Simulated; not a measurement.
Method: DFT PBE, scalar-relativistic, plane waves, PAW. All cells share a 420 eV cutoff and Γ-centred k meshes spaced at most about 0.3 Å⁻¹ (about 0.25 or finer for metals, 2π included). No spin polarisation.

All energies are static (0 K, no zero-point motion).

Question: Which of these relaxed structures of CaIr₂S₄ is the lowest in energy?
A.

```
Ca Ir S
1.0
     5.79640    0.00000    0.00000
     0.00000    5.79640    0.00000
     0.00000    0.00000    5.30821
Ca Ir S
1 2 4
Direct
  0.00000 0.00000 0.50000
  0.50000 0.00000 0.00000
  0.00000 0.50000 0.00000
  0.25963 0.74037 0.82131
  0.25963 0.25963 0.17869
  0.74037 0.74037 0.17869
  0.74037 0.25963 0.82131
```

B.

```
Ca Ir S
1.0
     3.68663    0.00000    0.00000
    -1.84332    3.19272    0.00000
     0.00000    0.00000   11.75062
Ca Ir S
1 2 4
Direct
  0.00000 0.00000 0.00000
  0.00000 0.00000 0.25557
  0.00000 0.00000 0.74443
  0.66667 0.33333 0.35386
  0.66667 0.33333 0.84252
  0.33333 0.66667 0.15748
  0.33333 0.66667 0.64614
```

C.

```
Ca Ir S
1.0
     0.00000    5.24858    5.24858
     5.24858    0.00000    5.24858
     5.24858    5.24858    0.00000
Ca Ir S
2 4 8
Direct
  0.75000 0.75000 0.75000
  0.50000 0.50000 0.50000
  0.62500 0.12500 0.12500
  0.12500 0.12500 0.62500
  0.12500 0.12500 0.12500
  0.12500 0.62500 0.12500
  0.89748 0.89748 0.89748
  0.35252 0.94245 0.35252
  0.89748 0.89748 0.30755
  0.35252 0.35252 0.35252
  0.94245 0.35252 0.35252
  0.35252 0.35252 0.94245
  0.89748 0.30755 0.89748
  0.30755 0.89748 0.89748
```

Answer: C. The next of these, B, lies 50 meV/atom higher. Forms: C spinel type, Fd-3m; B P-3m1; A P-42m. Counting S atoms around Ca and Ir (those within 1.25 times the shortest such distance or 1.15 times the sum of covalent radii, 1.27 where that leaves under three): C has Ca 4, Ir 6; B has Ca 6, Ir 6; A has Ca 4, Ir 4. All come from invented guesses.

Weakly bound directions are ill-defined at this level, which has no dispersion term (P-3m1), and this can change margins and order among such cells. Spin–orbit coupling, which can matter for Ir, is left out. Cells relaxed within their symmetry can be saddle points. Some candidate types were left out of the draw beforehand, so a known form may be missing.
